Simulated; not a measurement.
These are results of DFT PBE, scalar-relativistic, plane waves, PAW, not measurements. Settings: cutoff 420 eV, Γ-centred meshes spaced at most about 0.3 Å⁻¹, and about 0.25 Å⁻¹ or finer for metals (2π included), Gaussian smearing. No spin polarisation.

Temperature and zero-point effects are left out.

Compare these two cells of SiBr, each relaxed at this level.

A.

```cif
data_structure
_symmetry_space_group_name_H-M 'Pm-3m'
_symmetry_Int_Tables_number 221
_cell_length_a 3.5217
_cell_length_b 3.5217
_cell_length_c 3.5217
_cell_angle_alpha 90.000
_cell_angle_beta 90.000
_cell_angle_gamma 90.000
_cell_volume 43.68
loop_
_atom_site_label
_atom_site_type_symbol
_atom_site_symmetry_multiplicity
_atom_site_Wyckoff_symbol
_atom_site_fract_x
_atom_site_fract_y
_atom_site_fract_z
_atom_site_occupancy
Si1 Si 1 a 0.00000 0.00000 0.00000 1
Br1 Br 1 b 0.50000 0.50000 0.50000 1
```

B.

```cif
data_structure
_symmetry_space_group_name_H-M 'Immm'
_symmetry_Int_Tables_number 71
_cell_length_a 3.5009
_cell_length_b 6.5027
_cell_length_c 8.6247
_cell_angle_alpha 90.000
_cell_angle_beta 90.000
_cell_angle_gamma 90.000
_cell_volume 196.35
loop_
_atom_site_label
_atom_site_type_symbol
_atom_site_symmetry_multiplicity
_atom_site_Wyckoff_symbol
_atom_site_fract_x
_atom_site_fract_y
_atom_site_fract_z
_atom_site_occupancy
Si1 Si 4 g 0.00000 0.81617 0.00000 1
Br1 Br 4 i 0.50000 0.50000 0.78541 1
```

Question: Which is lower in energy, and by how much?

Answer: B is lower, by 237 meV/atom. A has the caesium chloride type, space group Pm-3m (No. 221), 21.8 Å³/atom and no gap on its mesh; B has space group Immm (No. 71), 24.5 Å³/atom and no gap. Counting Br atoms around Si (those within 1.25 times the shortest such distance or 1.15 times the sum of covalent radii; a plus sign parts nearer from farther groups; the shortest distance is added where it is long for a bond), A has Si 8 from 3.0 Å and B has Si 2+4 from 2.7 Å. B holds Si–Si pairs (shortest 2.39 Å); in A the shortest Si–Si distance is 3.52 Å. The lower one is the more open, so pressure narrows the difference. Even the lower one lies +0.43 eV/atom against the reference forms of the elements (uncorrected), so neither is stable at this level. Both come from invented guesses. The lowest form computed isn't among them: it has space group P6_3/mmc (No. 194), 25.6 Å³/atom and lies 31 meV/atom below the best shown.

Weakly bound directions are ill-defined at this level, which has no dispersion term (Immm), and this can change margins and order among such cells. In Pm-3m an odd number of electrons in the primitive cell allows no gap without spin; a larger cell or a magnetic state could open one. Cells relaxed within their symmetry can be saddle points. Some types were kept out of the candidates beforehand, so the set may lack a known form.
